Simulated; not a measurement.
Computed with DFT PBE, scalar-relativistic, plane waves, PAW. All cells share a 420 eV cutoff and Γ-centred k meshes spaced at most about 0.3 Å⁻¹ (about 0.25 or finer for metals, 2π included). Collinear spin in cells that started with moments and kept them past the coarse steps, no spin elsewhere.

All energies are static (0 K, no zero-point motion). All come from trial cells, and lower structures may exist.

Question: These unrelaxed guesses for YNbTl are each relaxed within their symmetry. Order them by the energy at which they end, lowest first.
A.

```
Y Nb Tl
1.0
     4.72283    0.00000    0.00000
    -2.36142    4.09009    0.00000
     0.00000    0.00000    3.82257
Y Nb Tl
1 1 1
Cartesian
  0.0000 0.0000 0.0000
  2.3614 1.3634 1.9113
  0.0000 2.7267 1.9113
```

B.

```
Y Nb Tl
1.0
     4.27332    0.00000    0.00000
    -2.13666    3.70080    0.00000
     0.00000    0.00000   10.00986
Y Nb Tl
2 2 2
Direct
  0.33333 0.66667 0.25000
  0.66667 0.33333 0.75000
  0.00000 0.00000 0.00000
  0.00000 0.00000 0.50000
  0.33333 0.66667 0.75000
  0.66667 0.33333 0.25000
```

C.

```
Y Nb Tl
1.0
     4.53673    0.00000    0.00000
     0.00000    4.53673    0.00000
     0.00000    0.00000    7.57063
Y Nb Tl
2 2 2
Cartesian
  2.2684 0.0000 5.1642
  0.0000 2.2684 2.4065
  0.0000 0.0000 0.0000
  2.2684 2.2684 0.0000
  2.2684 0.0000 1.2699
  0.0000 2.2684 6.3007
```

D.

```
Y Nb Tl
1.0
     4.40381    0.00000    0.00000
     0.00000    4.40381    0.00000
     0.00000    0.00000    7.92061
Y Nb Tl
2 2 2
Direct
  0.00000 0.50000 0.84600
  0.50000 0.00000 0.15400
  0.00000 0.50000 0.30482
  0.50000 0.00000 0.69518
  0.00000 0.00000 0.00000
  0.50000 0.50000 0.00000
```

Answer: C (ends in P4/nmm, 0 meV/atom), B (ends in P6_3/mmc, 213 meV/atom), A (ends in P-6m2, 0.39 eV/atom), D (ends in P4/nmm, 0.63 eV/atom).

Spin–orbit coupling, which can matter for Tl, is left out. A magnetic state wasn't ruled out in cells without spin, among them P4/nmm at 25.4 Å³/atom. Another magnetic order may lie lower. Cells relaxed within their symmetry can be saddle points. Some structure types and database cells were kept out of the candidates from the start, so a known form may be missing.

Timing: 4 of the runs behind this (PBE cell relaxation; inputs of 3 to 6 atoms) took 63 s to 7 min of wall time each, on one thread of Arm Neoverse V2. Launch command: `dft run input.yaml --threads 1 --pin off --max-ram 2560MiB --backend cpu --events-out ev --progress --plain --runs-dir out`. The hosts were shared with other jobs. The program was a development build.
